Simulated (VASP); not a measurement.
# Fe: energy against the angle between moments

Fe, Im-3m (no. 229), 2 atoms in the cell. PBE, constrained local moments; PAW potentials Fe (PBE set).

I_CONSTRAINED_M: 1; LAMBDA: 10; U: none.

## Input

INCAR.step1:
```
PREC = Accurate ; ENCUT = 450
EDIFF = 1E-4 ; NELM = 200
ALGO = Normal ; ISMEAR = 1
SIGMA = 0.1 ; LREAL = False
LASPH = True ; LMAXMIX = 4
LORBIT = 11 ; LWAVE = True
LCHARG = True ; GGA = PE
LNONCOLLINEAR = True ; ISYM = -1
GGA_COMPAT = False ; I_CONSTRAINED_M = 1
RWIGS = 1.24 ; NBANDS = 30
AMIX = 0.2 ; BMIX = 1E-4
AMIX_MAG = 0.8 ; BMIX_MAG = 1E-4
MAGMOM = 3.5 0 0 3.5 0 0 ; M_CONSTR = 3.5 0 0 3.5 0 0
LAMBDA = 1.0
```

INCAR.step2, as INCAR.step1 but for:
```
- EDIFF = 1E-4
- LWAVE = True
- LCHARG = True
- LAMBDA = 1.0
+ EDIFF = 1E-6
+ LWAVE = False
+ LCHARG = False
+ LAMBDA = 10
+ ISTART = 1
+ ICHARG = 1
```

INCAR.step3:
```
PREC = Accurate ; ENCUT = 450
EDIFF = 1E-4 ; NELM = 200
ALGO = Normal ; ISMEAR = 1
SIGMA = 0.1 ; LREAL = False
LASPH = True ; LMAXMIX = 4
LORBIT = 11 ; LWAVE = True
LCHARG = True ; GGA = PE
LNONCOLLINEAR = True ; ISYM = -1
GGA_COMPAT = False ; I_CONSTRAINED_M = 1
RWIGS = 1.24 ; NBANDS = 30
AMIX = 0.2 ; BMIX = 1E-4
AMIX_MAG = 0.8 ; BMIX_MAG = 1E-4
MAGMOM = 3.3807 0.9059 0 3.3807 -0.9059 0 ; M_CONSTR = 3.3807 0.9059 0 3.3807 -0.9059 0
LAMBDA = 1.0
```

INCAR.step4, as INCAR.step3 but for:
```
- EDIFF = 1E-4
- LWAVE = True
- LCHARG = True
- LAMBDA = 1.0
+ EDIFF = 1E-6
+ LWAVE = False
+ LCHARG = False
+ LAMBDA = 10
+ ISTART = 1
+ ICHARG = 1
```

INCAR.step5:
```
PREC = Accurate ; ENCUT = 450
EDIFF = 1E-4 ; NELM = 200
ALGO = Normal ; ISMEAR = 1
SIGMA = 0.1 ; LREAL = False
LASPH = True ; LMAXMIX = 4
LORBIT = 11 ; LWAVE = True
LCHARG = True ; GGA = PE
LNONCOLLINEAR = True ; ISYM = -1
GGA_COMPAT = False ; I_CONSTRAINED_M = 1
RWIGS = 1.24 ; NBANDS = 30
AMIX = 0.2 ; BMIX = 1E-4
AMIX_MAG = 0.8 ; BMIX_MAG = 1E-4
MAGMOM = 3.0311 1.75 0 3.0311 -1.75 0 ; M_CONSTR = 3.0311 1.75 0 3.0311 -1.75 0
LAMBDA = 1.0
```

INCAR.step6, as INCAR.step5 but for:
```
- EDIFF = 1E-4
- LWAVE = True
- LCHARG = True
- LAMBDA = 1.0
+ EDIFF = 1E-6
+ LWAVE = False
+ LCHARG = False
+ LAMBDA = 10
+ ISTART = 1
+ ICHARG = 1
```

INCAR.step7:
```
PREC = Accurate ; ENCUT = 450
EDIFF = 1E-4 ; NELM = 200
ALGO = Normal ; ISMEAR = 1
SIGMA = 0.1 ; LREAL = False
LASPH = True ; LMAXMIX = 4
LORBIT = 11 ; LWAVE = True
LCHARG = True ; GGA = PE
LNONCOLLINEAR = True ; ISYM = -1
GGA_COMPAT = False ; I_CONSTRAINED_M = 1
RWIGS = 1.24 ; NBANDS = 30
AMIX = 0.2 ; BMIX = 1E-4
AMIX_MAG = 0.8 ; BMIX_MAG = 1E-4
MAGMOM = 2.4749 2.4749 0 2.4749 -2.4749 0 ; M_CONSTR = 2.4749 2.4749 0 2.4749 -2.4749 0
LAMBDA = 1.0
```

INCAR.step8, as INCAR.step7 but for:
```
- EDIFF = 1E-4
- LWAVE = True
- LCHARG = True
- LAMBDA = 1.0
+ EDIFF = 1E-6
+ LWAVE = False
+ LCHARG = False
+ LAMBDA = 10
+ ISTART = 1
+ ICHARG = 1
```

INCAR.step9:
```
PREC = Accurate ; ENCUT = 450
EDIFF = 1E-4 ; NELM = 200
ALGO = Normal ; ISMEAR = 1
SIGMA = 0.1 ; LREAL = False
LASPH = True ; LMAXMIX = 4
LORBIT = 11 ; LWAVE = True
LCHARG = True ; GGA = PE
LNONCOLLINEAR = True ; ISYM = -1
GGA_COMPAT = False ; I_CONSTRAINED_M = 1
RWIGS = 1.24 ; NBANDS = 30
AMIX = 0.2 ; BMIX = 1E-4
AMIX_MAG = 0.8 ; BMIX_MAG = 1E-4
MAGMOM = 1.75 3.0311 0 1.75 -3.0311 0 ; M_CONSTR = 1.75 3.0311 0 1.75 -3.0311 0
LAMBDA = 1.0
```

INCAR.step10, as INCAR.step9 but for:
```
- EDIFF = 1E-4
- LWAVE = True
- LCHARG = True
- LAMBDA = 1.0
+ EDIFF = 1E-6
+ LWAVE = False
+ LCHARG = False
+ LAMBDA = 10
+ ISTART = 1
+ ICHARG = 1
```

INCAR.step11:
```
PREC = Accurate ; ENCUT = 450
EDIFF = 1E-4 ; NELM = 200
ALGO = Normal ; ISMEAR = 1
SIGMA = 0.1 ; LREAL = False
LASPH = True ; LMAXMIX = 4
LORBIT = 11 ; LWAVE = True
LCHARG = True ; GGA = PE
LNONCOLLINEAR = True ; ISYM = -1
GGA_COMPAT = False ; I_CONSTRAINED_M = 1
RWIGS = 1.24 ; NBANDS = 30
AMIX = 0.2 ; BMIX = 1E-4
AMIX_MAG = 0.8 ; BMIX_MAG = 1E-4
MAGMOM = 0.9059 3.3807 0 0.9059 -3.3807 0 ; M_CONSTR = 0.9059 3.3807 0 0.9059 -3.3807 0
LAMBDA = 1.0
```

INCAR.step12, as INCAR.step11 but for:
```
- EDIFF = 1E-4
- LWAVE = True
- LCHARG = True
- LAMBDA = 1.0
+ EDIFF = 1E-6
+ LWAVE = False
+ LCHARG = False
+ LAMBDA = 10
+ ISTART = 1
+ ICHARG = 1
```

INCAR.step13:
```
PREC = Accurate ; ENCUT = 450
EDIFF = 1E-4 ; NELM = 200
ALGO = Normal ; ISMEAR = 1
SIGMA = 0.1 ; LREAL = False
LASPH = True ; LMAXMIX = 4
LORBIT = 11 ; LWAVE = True
LCHARG = True ; GGA = PE
LNONCOLLINEAR = True ; ISYM = -1
GGA_COMPAT = False ; I_CONSTRAINED_M = 1
RWIGS = 1.24 ; NBANDS = 30
AMIX = 0.2 ; BMIX = 1E-4
AMIX_MAG = 0.8 ; BMIX_MAG = 1E-4
MAGMOM = 0 3.5 0 0 -3.5 0 ; M_CONSTR = 0 3.5 0 0 -3.5 0
LAMBDA = 1.0
```

INCAR.step14, as INCAR.step13 but for:
```
- EDIFF = 1E-4
- LWAVE = True
- LCHARG = True
- LAMBDA = 1.0
+ EDIFF = 1E-6
+ LWAVE = False
+ LCHARG = False
+ LAMBDA = 10
+ ISTART = 1
+ ICHARG = 1
```

KPOINTS:
```
k-points
0
Gamma
  9 9 9
```

POSCAR:
```
Fe
1.0
    0.0000000000      0.0000000000      2.8860000000
    0.0000000000      2.8860000000      0.0000000000
   -2.8860000000      0.0000000000      0.0000000000
Fe
2
Direct
    0.0000000000      0.0000000000      0.0000000000
    0.5000000000      0.5000000000      0.5000000000
```

Commands (each step's output is kept before the next begins):
```
cat potpaw_PBE.64/Fe/POTCAR > POTCAR
cp INCAR.step1 INCAR
mpirun -np 4 vasp_ncl > vasp.out
cp INCAR.step2 INCAR
mpirun -np 4 vasp_ncl > vasp.out
rm WAVECAR CHGCAR CHG
cp INCAR.step3 INCAR
mpirun -np 4 vasp_ncl > vasp.out
cp INCAR.step4 INCAR
mpirun -np 4 vasp_ncl > vasp.out
rm WAVECAR CHGCAR CHG
cp INCAR.step5 INCAR
mpirun -np 4 vasp_ncl > vasp.out
cp INCAR.step6 INCAR
mpirun -np 4 vasp_ncl > vasp.out
rm WAVECAR CHGCAR CHG
cp INCAR.step7 INCAR
mpirun -np 4 vasp_ncl > vasp.out
cp INCAR.step8 INCAR
mpirun -np 4 vasp_ncl > vasp.out
rm WAVECAR CHGCAR CHG
cp INCAR.step9 INCAR
mpirun -np 4 vasp_ncl > vasp.out
cp INCAR.step10 INCAR
mpirun -np 4 vasp_ncl > vasp.out
rm WAVECAR CHGCAR CHG
cp INCAR.step11 INCAR
mpirun -np 4 vasp_ncl > vasp.out
cp INCAR.step12 INCAR
mpirun -np 4 vasp_ncl > vasp.out
rm WAVECAR CHGCAR CHG
cp INCAR.step13 INCAR
mpirun -np 4 vasp_ncl > vasp.out
cp INCAR.step14 INCAR
mpirun -np 4 vasp_ncl > vasp.out
```

## Result

- Bilinear coupling (meV per cell): 468.9
- Biquadratic coupling (meV per cell): -53.3

Energy by angle between the two moments, penalty taken off:

| Angle set | Angle reached | Energy (meV per cell) | Penalty (meV) | Moment in the sphere (muB) |
|---|---|---|---|---|
| 0 | 0.0 | 0.0 | 0.00 | 2.35 |
| 30 | 30.4 | 45.4 | 0.42 | 2.34 |
| 60 | 61.0 | 182.7 | 2.42 | 2.40 |
| 90 | 91.0 | 412.3 | 4.33 | 2.32 |
| 120 | 120.6 | 664.2 | 4.07 | 2.23 |
| 150 | 150.1 | 864.2 | 1.63 | 2.02 |
| 180 | 180.0 | 925.9 | 0.00 | 1.86 |

The fit is E = E0 - J cos(angle) - B cos(angle)^2.

VASP 6.6.1 took 7398 s on 4 cores (Intel Xeon Platinum 8488C (Sapphire Rapids)), a shared host.
